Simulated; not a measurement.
## NbW with and without relativity

```yaml
crystal:
  lattice:
    - [1.61424, -2.28114, 0.00000]
    - [1.61424, 2.28114, 0.00000]
    - [0.00000, 0.00000, 4.59871]
  atoms:
    - { symbol: Nb, position: [0.00000, 0.00000, 0.00000] }
    - { symbol: W, position: [0.50000, 0.50000, 0.50000] }
```

The cell comes from a relaxation on PAW files under the same functional, begun from a database entry that needn't be the ground state.

All-electron LAPW under PBE, with a Γ-centred 16×16×9 k mesh, Fermi–Dirac smearing of 0.05 eV, no spin polarisation. The basis error target is 0.5 meV/atom. The same cell is solved at each level of relativity (Schrödinger's equation, the scalar-relativistic one, Dirac's), and each level may then relax the cell.

The elements are taken as Nb bcc, W bcc, each relaxed on PAW files under the same functional and computed by the same method as the compound; zero-point and thermal terms are left out. Formation energies keep the scalar-relativistic cells of compound and elements, so at the other levels neither side is at rest.

```json
{"level": "scalar-relativistic", "P at the cell (GPa)": "0.06", "gap (eV)": "0.00", "ΔE(formation) at the fixed cells (eV/atom)": "-0.052", "relaxed V (Å³/atom)": "16.94"}
{"level": "non-relativistic", "P at the cell (GPa)": "?", "gap (eV)": "0.00", "ΔE(formation) at the fixed cells (eV/atom)": "-0.111", "relaxed V (Å³/atom)": "17.56"}
{"level": "with spin–orbit coupling", "P at the cell (GPa)": "?", "gap (eV)": "0.00", "ΔE(formation) at the fixed cells (eV/atom)": "-0.044", "relaxed V (Å³/atom)": "16.95"}
```

Q: What belongs in the row "with spin–orbit coupling", column "P at the cell (GPa)"?

A: 0.23.

Q: What belongs in the row "non-relativistic", column "P at the cell (GPa)"?

A: 8.08.

Q: Does scalar relativity shrink or swell this crystal?

A: It shrinks it by 3.5 % in volume against the non-relativistic cell.

Q: How do the Löwdin populations move when relativity is switched off?

A: Nb 5s 0.76 → 0.72, Nb 4d 4.40 → 4.43, W 6s 0.85 → 0.74, W 5d 4.99 → 5.17 electrons an atom. The projections hold only the shells that the free atoms fill, so charge of other character is partly counted to these shells and partly left out.

Run times: 6 timed runs behind this (inputs of 2 atoms) took 31 s to 15 min of wall time each (median 1.9 min), on 2 threads of AMD EPYC 9R45 (Zen 5). Launch command: `dft run input.yaml --threads 2 --pin off --max-ram 5120MiB --backend cpu --events-out ev --progress --plain --runs-dir out`. The hosts were shared, so the times are rough. The program was a development build.
